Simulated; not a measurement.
Computed with an electronic-structure code, DFT PBE, scalar-relativistic, plane waves, PAW. Settings: cutoff 420 eV, Γ-centred meshes spaced at most about 0.3 Å⁻¹ (2π included), Gaussian smearing. No spin polarisation in the final relaxations.

Temperature and zero-point effects are left out. All come from trial cells, and lower structures may exist.

Question: These unrelaxed guesses for Al₅InN₆ are each relaxed within their symmetry. Order them by the energy at which they end, lowest first.
A.

```
CELL_PARAMETERS angstrom
3.39020 0.00000 0.00000
-1.69510 2.93600 0.00000
0.00000 0.00000 16.60854
ATOMIC_POSITIONS crystal
Al 0.00000 0.00000 0.00000
Al 0.33333 0.66667 0.83333
Al 0.66667 0.33333 0.66667
Al 0.33333 0.66667 0.33333
Al 0.66667 0.33333 0.16667
In 0.00000 0.00000 0.50000
N 0.66667 0.33333 0.91667
N 0.00000 0.00000 0.75000
N 0.33333 0.66667 0.58333
N 0.66667 0.33333 0.41667
N 0.00000 0.00000 0.25000
N 0.33333 0.66667 0.08333
```

B.

```
CELL_PARAMETERS angstrom
3.39020 0.00000 0.00000
0.00000 3.39020 0.00000
0.00000 0.00000 14.38342
ATOMIC_POSITIONS crystal
Al 0.00000 0.00000 0.83333
Al 0.00000 0.00000 0.16667
Al 0.50000 0.50000 0.33333
Al 0.00000 0.00000 0.50000
Al 0.50000 0.50000 0.66667
In 0.50000 0.50000 0.00000
N 0.00000 0.00000 0.00000
N 0.50000 0.50000 0.16667
N 0.00000 0.00000 0.33333
N 0.50000 0.50000 0.50000
N 0.00000 0.00000 0.66667
N 0.50000 0.50000 0.83333
```

C.

```
CELL_PARAMETERS angstrom
3.39020 0.00000 0.00000
0.00000 3.39020 0.00000
0.00000 0.00000 14.38342
ATOMIC_POSITIONS crystal
Al 0.00000 0.00000 0.83333
Al 0.50000 0.50000 0.00000
Al 0.00000 0.00000 0.16667
Al 0.50000 0.50000 0.33333
Al 0.50000 0.50000 0.66667
In 0.00000 0.00000 0.50000
N 0.50000 0.00000 0.08333
N 0.00000 0.50000 0.25000
N 0.50000 0.00000 0.41667
N 0.00000 0.50000 0.58333
N 0.50000 0.00000 0.75000
N 0.00000 0.50000 0.91667
```

Answer: C (ends in P-4m2, 0 meV/atom), A (ends in P-3m1, 214 meV/atom), B (ends in P4/mmm, 260 meV/atom).

Cells relaxed within their symmetry can be saddle points. Some structure types and database cells were kept out of the candidates from the start, so a known form may be missing.

Cost: 3 of the runs behind this (PBE cell relaxation; inputs of 12 atoms) took 38 to 77 s of wall time each, on one thread of Arm Neoverse V1. Launch command: `dft run input.yaml --threads 1 --pin off --max-ram 2560MiB --backend cpu --events-out ev --progress --plain --runs-dir out`. The hosts were shared, so the times are rough. The program was a development build.
